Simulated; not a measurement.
**SrCu2As2 (I4/mmm): equation of state**

One table from this session's results is given with a row withheld; the runs are named, their logs left out.

Computed with an electronic-structure code (DFT PBE, scalar-relativistic, plane waves, PAW, unless a step's input says otherwise).

### The starting structure

The structure is tetragonal, space group I4/mmm (No. 139). The conventional cell has a = 4.202 Å, b = 4.202 Å, c = 11.008 Å, α = 90.00°, β = 90.00°, γ = 90.00°. Sr (site symmetry 4/mmm) has 8 As at 3.29 Å and 8 Cu at 3.46 Å as nearest neighbours. Around Cu (site symmetry -4m2) lie 4 As at 2.49 Å. Around As (site symmetry 4mm) lie 4 Cu at 2.49 Å and 1 As at 2.84 Å and 4 Sr at 3.29 Å.

Coordinates:

```cif
data_structure
_symmetry_space_group_name_H-M 'I4/mmm'
_symmetry_Int_Tables_number 139
_cell_length_a 4.2019
_cell_length_b 4.2019
_cell_length_c 11.0083
_cell_angle_alpha 90.000
_cell_angle_beta 90.000
_cell_angle_gamma 90.000
_cell_volume 194.36
loop_
_atom_site_label
_atom_site_type_symbol
_atom_site_symmetry_multiplicity
_atom_site_Wyckoff_symbol
_atom_site_fract_x
_atom_site_fract_y
_atom_site_fract_z
_atom_site_occupancy
Sr1 Sr 2 a 0.00000 0.00000 0.00000 1
Cu1 Cu 4 d 0.50000 0.00000 0.25000 1
As1 As 4 e 0.50000 0.50000 0.12921 1
```

This cell comes from an earlier session at PBE: 19.436 Å³/atom at 0.01 GPa, on a 14×14×14 mesh.

Volume factors to run: 0.980, 1.020, 0.960, 1.040.

Set-up of the first run:

File input.yaml:

```yaml
crystal:
  lattice:
    - [-2.0868282016, 2.0868282016, 5.4672269001]
    - [2.0868282016, -2.0868282016, 5.4672269001]
    - [2.0868282016, 2.0868282016, -5.4672269001]
  atoms:
    - { symbol: Sr, position: [0.0, 0.0, 0.0] }
    - { symbol: Cu, position: [0.25, 0.75, 0.5] }
    - { symbol: Cu, position: [0.75, 0.25, 0.5] }
    - { symbol: As, position: [0.6292107698, 0.6292107698, 0.0] }
    - { symbol: As, position: [0.3707892302, 0.3707892302, 0.0] }
basis:
  ecutwfc: 420
  ecutrho_ratio: 4
kpoints:
  mp_grid: { grid: [14, 14, 14] }
hamiltonian:
  xc: pbe
scf:
  occupations: { method: gaussian, width: 0.05 }
output:
  forces: true
  stress: true
  eigenvalues: true
relax:
  f_tol: 0.01
  max_steps: 40
  cell: { stress_tol: 0.1, fix: [volume] }
```

The run is started by

```console
dft run input.yaml --threads 2 --pin off --max-ram 5120MiB --backend cpu --events-out ev --progress --plain --runs-dir out
```

Steps of the session up to this table: Volume × 0.980; Volume × 1.020; Scaling the volume by 0.960; Scaling the volume by 1.040.

One of the session's tables, all rows but one given; the rest of the session is left out.

It belongs to the step «The fit». 

```
volume (Å³/atom)  energy (meV/atom)  pressure (GPa)
          18.658               7.01            2.99
          19.047                  ?               ?
          19.436               0.00            0.01
          19.825               1.51           -1.23
          20.213               5.82           -2.31
```

Q: Estimate the row for volume (Å³/atom) = 19.047 from the others.

Worked estimate for «energy (meV/atom)». A straight line through the neighbours (18.658, 7.01) and (19.436, 0.00) gives 7.01 + (0.00 − 7.01) × (19.047 − 18.658) / (19.436 − 18.658) = 3.51; a parabola fitted to 3 rows on both sides gives 1.83.

As computed: energy (meV/atom): 1.70; pressure (GPa): 1.42. In «energy (meV/atom)» the line misses by +1.81 and the parabola by +0.13.

Wall time of the runs with 5 atoms in the input, where recorded: PBE fixed-volume relaxation (4 runs), 2.1 to 2.3 min each; PBE single point, 2.9 min. They ran on 2 threads of Arm Neoverse V2. The times give a sense of scale, and aren't a controlled comparison. The hosts were shared, so the times are rough. The program was a development build.
